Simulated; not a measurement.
**Structure search: one Hf3O candidate**

The calculation used an electronic-structure code, DFT PBE, scalar-relativistic, plane waves, PAW. Cutoff 420 eV, Gaussian smearing, Γ-centred meshes. Cell and atoms relax first on a coarse mesh, the cell is then made exact in the group found at 0.06 to 0.08 Å, and last on a converged mesh; the steps can't lower the symmetry of their start. No spin polarisation.

A trial structure of Hf3O was built thus: species swapped into a database cell of Zr3O (R-3c, No. 167), with Hf on the Zr sites. Lengths were set from tabulated atomic sizes, so they are only a guess.

```xyz
8
Lattice="2.9507 1.7036 5.4208 -2.9507 1.7036 5.4208 0.0000 -3.4072 5.4208" Properties=species:S:1:pos:R:3 pbc="T T T"
Hf   -0.9353   -1.7036    6.7760
Hf    1.9430    0.0418    6.7760
Hf   -1.0077    1.6618    6.7760
Hf    0.9353    1.7036    9.4864
Hf   -1.9430   -0.0418    9.4864
Hf    1.0077   -1.6618    9.4864
O     0.0000    0.0000    8.1312
O     0.0000    0.0000    0.0000
```

Energies over the elements count from the elements' standard structures at the same level (O₂ as a molecule), with no fitted energy shifts.

Question: Describe the relaxed structure.

Answer: The symmetry stays R-3c (No. 167). The end has the anti-AlF3 type. The volume per atom shrinks by 14.8 %, from 20.4 to 17.4 Å³. The shortest distance goes from 2.37 Å (Hf–O) to 2.26 Å (Hf–O). Conventional cell: a = 5.597 Å, c = 15.401 Å. Hf has 2 O at 2.26 Å and 12 Hf at 3.17–3.27 Å; O is surrounded by 6 Hf at 2.26 Å.

```xyz
8
Lattice="2.7984 1.6156 5.1338 -2.7984 1.6156 5.1338 0.0000 -3.2313 5.1338" Properties=species:S:1:pos:R:3 pbc="T T T"
Hf   -0.9121   -1.6156    6.4173
Hf    1.8553    0.0179    6.4173
Hf   -0.9431    1.5978    6.4173
Hf    0.9121    1.6156    8.9842
Hf   -1.8553   -0.0179    8.9842
Hf    0.9431   -1.5978    8.9842
O     0.0000    0.0000    7.7007
O     0.0000    0.0000    0.0000
```

Question: How does it come out in energy, and is it a metal?

Answer: The formation energy is −1.32 eV/atom. The gap on the 6×6×6 mesh of the 8-atom cell is 0 eV (a metal).

It lies below the elements, which doesn't yet make it stable against other compounds or structures.

The last run used Gaussian smearing of 0.10 eV. These runs have no spin–orbit coupling, which can matter for Hf. A structure relaxed within its symmetry needn't be a true minimum.

Cost: of two of the runs behind this (PBE cell relaxation; inputs of 8 atoms), the shorter needed 29 s of wall time and the longer 3.1 min, on one thread of Arm Neoverse V2. Launch command: `dft run input.yaml --threads 1 --pin off --max-ram 2560MiB --backend cpu --events-out ev --progress --plain --runs-dir out`. The hosts were shared, and the program was a development build.
